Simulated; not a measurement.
IrSe2, a cell with some sites substituted

```yaml
crystal:
  lattice:
    - [6.93321, -0.00307, -0.00216]
    - [-0.00307, 6.93187, 0.00304]
    - [-0.00216, 0.00304, 6.92770]
  atoms:
    - { symbol: Ir, position: [0.99669, 0.99341, 0.99719] }
    - { symbol: Ir, position: [0.51638, 0.00630, 0.49389] }
    - { symbol: Ir, position: [0.50808, 0.49452, 0.99725] }
    - { symbol: Ir, position: [0.99738, 0.49063, 0.49149] }
    - { symbol: Se, position: [0.61823, 0.61933, 0.61810] }
    - { symbol: Se, position: [0.87295, 0.36805, 0.12448] }
    - { symbol: Se, position: [0.11655, 0.88118, 0.37010] }
    - { symbol: Se, position: [0.37344, 0.12991, 0.88816] }
    - { symbol: Se, position: [0.37476, 0.36528, 0.38374] }
    - { symbol: Se, position: [0.13127, 0.62991, 0.87288] }
    - { symbol: Se, position: [0.87737, 0.12320, 0.62582] }
    - { symbol: Se, position: [0.62975, 0.87816, 0.10662] }
```

Single point with BLYP, no spin polarisation. Cutoff 420 eV, PAW datasets, 3×3×3 (shifted by 0.5, 0.5, 0.5 steps) k mesh, fermi-dirac filling (width 0.1221 eV).

Q: What is the formation energy?

A: 0.37 eV an atom against the elements' usual phases (free molecules for gases, crystals otherwise, with no correction for O₂ or N₂), so at this geometry it isn't bound against them. Relaxing would lower it.

Q: Describe some of the short contacts.

A: Ir–Se at 2.77 Å: least valence density 0.36 e/Å³ and ELF 0.34 there. Se–Se at 2.91 Å: least valence density 0.26 e/Å³ and ELF 0.48 there. These are pseudo-fields; inside the PAW spheres they differ from the all-electron ones.

Q: Is there a gap?

A: It is a metal, with about 13 states/eV a cell as the mean within 0.25 eV of the Fermi level, mostly Ir d (48 %) and Se p (43 %).

Q: Is the cell too large or too small?

A: The pressure is -15.5 GPa (compression positive), so with the atoms held at these fractions the cell would first shrink. The principal stresses -16.1, -15.6, -14.7 GPa differ, so its shape would change too.

Origin: a cell with some sites substituted, so it need not be a known compound. Caveats: many states at the Fermi level without spin polarisation, so a magnetic state may lie lower; the k mesh is coarse if the cell is a metal; forces of this functional can be a tenth off on these datasets; atoms or cell far from equilibrium.

Cost: the run behind this (12 atoms in its input) needed 2.2 min (wall time) on 2 threads (processor not recorded). The program was a development build.
